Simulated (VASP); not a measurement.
# GaN in VASP: single point with PBEsol+D3(BJ)

Aim: the single point of GaN with PBEsol+D3(BJ).

All numbers are computed with VASP 6.6.1; they aren't measurements. Logs are shortened: lines on timing, memory, paths and dates and some standing lists are left out, and cuts for length are marked.

### Step 1. The slab as given

The cell holds a slab with vacuum, 2 atoms: a = 3.179 Å, b = 3.179 Å, c = 21.340 Å, α = 90.00°, β = 90.00°, γ = 120.00°.

The cell was built by a generator and needn't be a form met in nature.

### Step 2. Single point, PBEsol+D3(BJ)

INCAR reads:

```
SYSTEM = GaN
ALGO = Normal
DIPOL = 0.5 0.5 0.640
EDIFF = 1E-6
ENCUT = 520
GGA = PS
IDIPOL = 3
ISIF = 2
ISMEAR = 0
IVDW = 12
LASPH = .True.
LCHARG = .False.
LDIPOL = .True.
LREAL = .False.
LWAVE = .False.
NBANDS = 16
NELM = 100
PREC = Accurate
SIGMA = 0.04
```

KPOINTS reads:

```
k-points
0
Gamma
  12 12 1
  0 0 0
```

POSCAR reads:

```
GaN
1.0
    3.1788996556      0.0000000000      0.0000000000
   -1.5894498278      2.7530078579      0.0000000000
    0.0000000000      0.0000000000     21.3400000000
Ga N
1 1
Direct
    0.3333333333      0.6666666667      0.6398083469
    0.0000000000      0.0000000000      0.6410682420
```

Potentials or basis: VASP PAW PBE potentials, release 64 (Ga_d, N).

Launch:

```
$ cat potpaw_PBE.64/Ga_d/POTCAR potpaw_PBE.64/N/POTCAR > POTCAR
$ mpirun -np 1 vasp_std > vasp.out
```

OUTCAR:

```text
SYSTEM = GaN
   EDIFF = 1E-6
   ENCUT = 520
   GGA = PS
   ISIF = 2
   ISMEAR = 0
   IVDW = 12
   LASPH = .True.
   LREAL = .False.
   NELM = 100
   PREC = Accurate
 IVDW          = 12

 ion  position               nearest neighbor table
   1  0.333  0.667  0.640-   2 1.84   2 1.84   2 1.84
   2  0.000  0.000  0.641-   1 1.84   1 1.84   1 1.84

  LATTYP: Found a hexagonal cell.
 ALAT       =     3.1788996556
 C/A-ratio  =     6.7130146629

  Lattice vectors:

 A1 = (   3.1788996556,   0.0000000000,   0.0000000000)
 A2 = (  -1.5894498278,   2.7530078579,   0.0000000000)
 A3 = (   0.0000000000,   0.0000000000,  21.3400000000)

Analysis of symmetry for initial positions (statically):
=====================================================================
 Subroutine PRICEL returns:
 Original cell was already a primitive cell.

 Routine SETGRP: Setting up the symmetry group for a
 hexagonal supercell.

 Subroutine GETGRP returns: Found  6 space group operations
 (whereof  6 operations were pure point group operations)
 out of a pool of 24 trial point group operations.

The static configuration has the point symmetry C_3v.

Analysis of symmetry for dynamics (positions and initial velocities):
=====================================================================
 Subroutine PRICEL returns:
 Original cell was already a primitive cell.

 Routine SETGRP: Setting up the symmetry group for a
 hexagonal supercell.

 Subroutine GETGRP returns: Found  6 space group operations
 (whereof  6 operations were pure point group operations)
 out of a pool of 24 trial point group operations.

The dynamic configuration has the point symmetry C_3v.

 Subroutine INISYM returns: Found  6 space group operations
 (whereof  6 operations are pure point group operations),
 and found     1 'primitive' translations

----------------------------------------------------------------------------------------

                                     Primitive cell

  volume of cell :     186.7578

  direct lattice vectors                    reciprocal lattice vectors
     3.178899656  0.000000000  0.000000000     0.314574258  0.181619532  0.000000000
    -1.589449828  2.753007858  0.000000000     0.000000000  0.363239065  0.000000000
     0.000000000  0.000000000 21.340000000     0.000000000  0.000000000  0.046860356

  length of vectors
     3.178899656  3.178899656 21.340000000     0.363239065  0.363239065  0.046860356

  position of ions in fractional coordinates (direct lattice)
     0.333333333  0.666666667  0.639808347
     0.000000000  0.000000000  0.641068242

  ion indices of the primitive-cell ions
   primitive index   ion index
                 1           1
                 2           2

----------------------------------------------------------------------------------------

 KPOINTS: k-points

Automatic generation of k-mesh.
 Grid dimensions read from file:
 generate k-points for:   12   12    1

 Generating k-lattice:

  Cartesian coordinates                     Fractional coordinates (reciprocal lattice)
     0.026214521  0.015134961  0.000000000     0.083333333  0.000000000  0.000000000
     0.000000000  0.030269922  0.000000000     0.000000000  0.083333333  0.000000000
     0.000000000  0.000000000  0.046860356     0.000000000  0.000000000  1.000000000

  Length of vectors
     0.030269922  0.030269922  0.046860356

  Shift w.r.t. Gamma in fractional coordinates (k-lattice)
     0.000000000  0.000000000  0.000000000

 Subroutine IBZKPT returns following result:
 ===========================================

 Found     19 irreducible k-points:

 Following reciprocal coordinates:
            Coordinates               Weight
  0.000000  0.000000  0.000000      1.000000
  0.083333  0.000000  0.000000      6.000000
  0.166667  0.000000  0.000000      6.000000
  0.250000  0.000000  0.000000      6.000000
  0.333333  0.000000  0.000000      6.000000
  0.416667 -0.000000  0.000000      6.000000
[... 11 lines left out ...]
  0.333333  0.250000  0.000000     12.000000
  0.333333  0.333333  0.000000      2.000000
   k-points           NKPTS =     19   k-points in BZ     NKDIM =     19   number of bands    NBANDS=     16
   number of dos      NEDOS =    301   number of ions     NIONS =      2
   total plane-waves  NPLWV =  92160
   dimension x,y,z NGX =    24 NGY =   24 NGZ =  160
   dimension x,y,z NGXF=    48 NGYF=   48 NGZF=  320
   ions per type =               1   1
   NGX,Y,Z   is equivalent  to a cutoff of  12.55, 12.55, 12.46 a.u.
   NGXF,Y,Z  is equivalent  to a cutoff of  25.10, 25.10, 24.93 a.u.
 SYSTEM =  GaN
   PREC   = accura    normal or accurate (medium, high low for compatibility)
   ISTART =      0    job   : 0-new  1-cont  2-samecut
   ICHARG =      2    charge: 1-file 2-atom 10-const
   ISPIN  =      1    spin polarized calculation?
   LNONCOLLINEAR =      F non collinear calculations
   LSORBIT =      F    spin-orbit coupling
   LASPH  =      T    aspherical Exc in radial PAW
   ENCUT  =  520.0 eV  38.22 Ry    6.18 a.u.   5.91  5.91 39.68*2*pi/ulx,y,z
   NELM   =    100;   NELMIN=  2; NELMDL= -5     # of ELM steps
   EDIFF  = 0.1E-05   stopping-criterion for ELM
   LREAL  =      F    real-space projection
   EDIFFG = 0.1E-04   stopping-criterion for IOM
   NSW    =      0    number of steps for IOM
   IBRION =     -1    ionic relax: 0-MD 1-quasi-New 2-CG
   NFREE  =      0    steps in history (QN), initial steepest desc. (CG)
   ISIF   =      2    stress and relaxation
   ISYM   =      2    0-nonsym 1-usesym 2-fastsym
   POTIM  = 0.5000    time-step for ionic-motion
   TEBEG  =    0.0;   TEEND  =   0.0 temperature during run
   PSTRESS=    0.0 pullay stress
   NELECT =      18.0000    total number of electrons
   NUPDOWN=      -1.0000    fix difference up-down
   EMIN   =  10.00;   EMAX   =-10.00  energy-range for DOS
   EFERMI =   0.00;   METHOD = LEGACY
   ISMEAR =     0;   SIGMA  =   0.04  broadening in eV -4-tet -1-fermi 0-gaus
   EFERMI_NEDOS =   21; number of points for ismear=-14 and -15
   IALGO  =     38    algorithm
   IMIX   =      4    mixing-type and parameters
     AMIX     =   0.40;   BMIX     =  1.00
     AMIX_MAG =   1.60;   BMIX_MAG =  1.00
  volume/ion in A,a.u.               =      93.38       630.15
  Fermi-wavevector in a.u.,A,eV,Ry     =   0.750596  1.418420  7.665441  0.563394
  Thomas-Fermi vector in A             =   1.847383
   LORBIT       =      0    0 simple, 1 ext, 2 COOP (PROOUT), +10 PAW based schemes
   GGA     = PS    functional components
   LHFCALC =     F    Hartree Fock is set to
   AEXX    =    0.0000 exact exchange contribution
   IVDW    =    12    specifies the selected vdW correction
   LEPSILON=     F    determine dielectric tensor
   LRPA    =     F    only Hartree local field effects (RPA)
 non-spin polarized calculation
 Gauss-broadening in eV      SIGMA  =   0.04
  energy-cutoff  :      520.00
  volume of cell :      186.76
 maximum number of plane-waves:      5063
 NGX is ok and might be reduce to    24
   NGX = 11   NGY = 11   NGZ = 79

 dipolmoment           0.000000      0.000000     -0.000001 electrons x Angstroem

 number of electron      18.0000002 magnetization

 dipolmoment           0.000000      0.000000      0.007787 electrons x Angstroem

 Free energy of the ion-electron system (eV)
  ---------------------------------------------------
  ext. energy  EPLUGINS =         0.00000000
  ---------------------------------------------------
  free energy    TOTEN  =       -12.25395657 eV

  energy without entropy =      -12.25395657  energy(sigma->0) =      -12.25395657

 E-fermi :  -3.9480     XC(G=0):  -2.0913

 val. band max:       -4.1411890221   @ k =   0.3333   0.3333   0.0000
 cond. band min:      -1.7858888569   @ k =   0.0000   0.0000   0.0000
 fundamental gap:      2.3553001652
 Fermi energy:        -3.9480352656

 k-point     1 :       0.0000    0.0000    0.0000
  band No.  band energies     occupation
      1     -19.5132      2.00000
      2     -17.4542      2.00000
      3     -17.4542      2.00000
      4     -17.1589      2.00000
      5     -17.1589      2.00000
      6     -16.5001      2.00000
[... 8 lines left out ...]
     15       3.0063      0.00000
     16       3.3542      0.00000

 k-point     2 :       0.0833    0.0000    0.0000
  band No.  band energies     occupation
      1     -19.4557      2.00000
      2     -17.4567      2.00000
      3     -17.4327      2.00000
      4     -17.1685      2.00000
      5     -17.1602      2.00000
      6     -16.4648      2.00000
[... 8 lines left out ...]
     15       3.1639      0.00000
     16       3.4219      0.00000

 k-point     3 :       0.1667    0.0000    0.0000
  band No.  band energies     occupation
      1     -19.3023      2.00000
      2     -17.4563      2.00000
      3     -17.3731      2.00000
      4     -17.1943      2.00000
      5     -17.1639      2.00000
      6     -16.3528      2.00000
[... 8 lines left out ...]
     15       3.5924      0.00000
     16       3.6282      0.00000

 k-point     4 :       0.2500    0.0000    0.0000
  band No.  band energies     occupation
      1     -19.1076      2.00000
      2     -17.4371      2.00000
      3     -17.2894      2.00000
      4     -17.2287      2.00000
      5     -17.1689      2.00000
      6     -16.1459      2.00000
[... 8 lines left out ...]
     15       3.9709      0.00000
     16       4.1443      0.00000
[... 229 lines left out ...]
 k-point    17 :       0.2500    0.2500    0.0000
  band No.  band energies     occupation
      1     -18.7809      2.00000
      2     -17.4073      2.00000
      3     -17.2737      2.00000
      4     -17.2011      2.00000
      5     -17.1319      2.00000
      6     -15.2960      2.00000
[... 8 lines left out ...]
     15       5.5814      0.00000
     16       5.6870      0.00000

 k-point    18 :       0.3333    0.2500    0.0000
  band No.  band energies     occupation
      1     -18.7314      2.00000
      2     -17.3940      2.00000
      3     -17.2779      2.00000
      4     -17.2103      2.00000
      5     -17.1195      2.00000
      6     -15.0260      2.00000
[... 8 lines left out ...]
     15       6.4843      0.00000
     16       6.5775      0.00000

 k-point    19 :       0.3333    0.3333    0.0000
  band No.  band energies     occupation
      1     -18.7103      2.00000
      2     -17.3956      2.00000
      3     -17.2751      2.00000
      4     -17.2181      2.00000
      5     -17.1195      2.00000
      6     -14.9136      2.00000
[... 8 lines left out ...]
     15       7.2916      0.00000
     16       7.6137      0.00000

------------------------ aborting loop because EDIFF is reached ----------------------------------------

 vacuum level on the upper side and lower side of the slab       (xc-potential included)        -0.017        -0.172

 Edisp (eV)   -0.13112

 E8    (eV) :    -0.0856

  FORCE on cell =-STRESS in cart. coord.  units (eV):
  Direction    XX          YY          ZZ          XY          YZ          ZX
  --------------------------------------------------------------------------------------
  -------------------------------------------------------------------------------------
  Total      -0.12752    -0.12752    -0.02149     0.00000     0.00000     0.00000
  in kB      -1.09395    -1.09395    -0.18435     0.00000     0.00000     0.00000
  external pressure =       -0.79 kB  Pullay stress =        0.00 kB

 VOLUME and BASIS-vectors are now :
 -----------------------------------------------------------------------------
  energy-cutoff  :      520.00
  volume of cell :      186.76
      direct lattice vectors                 reciprocal lattice vectors
     3.178899656  0.000000000  0.000000000     0.314574258  0.181619532  0.000000000
    -1.589449828  2.753007858  0.000000000     0.000000000  0.363239065  0.000000000
     0.000000000  0.000000000 21.340000000     0.000000000  0.000000000  0.046860356

 POSITION                                       TOTAL-FORCE (eV/Angst)
 -----------------------------------------------------------------------------------
     -0.00000      1.83534     13.65351         0.000000     -0.000000      0.101299
      0.00000      0.00000     13.68040        -0.000000      0.000000     -0.101299
 -----------------------------------------------------------------------------------
    total drift:                               -0.000004      0.000004     -0.001167

  FREE ENERGIE OF THE ION-ELECTRON SYSTEM (eV)
  ---------------------------------------------------
  free  energy   TOTEN  =       -12.3850770486 eV

  energy  without entropy=      -12.3850770486  energy(sigma->0) =      -12.38507705

 vacuum level on the upper side and lower side of the slab         1.204         1.043
```

Wall time 88 s (1 thread of Intel Xeon Platinum 8488C (Sapphire Rapids), shared host); peak memory 0.29 GiB.

What came out:

```
Free energy                : -12.3851 eV
Largest force              : 0.101 eV/Å
Band gap on the k mesh     : 2.36 eV, indirect (least direct gap 2.60 eV)
Dispersion energy per atom : -0.066 eV
```

Forces in eV/Å, atoms in the order of the input:
```
Ga   0.000  0.000  0.101
N    0.000  0.000 -0.101
```

Caveat: the PAW data sets were made with another functional, which shifts forces and pressure a little.
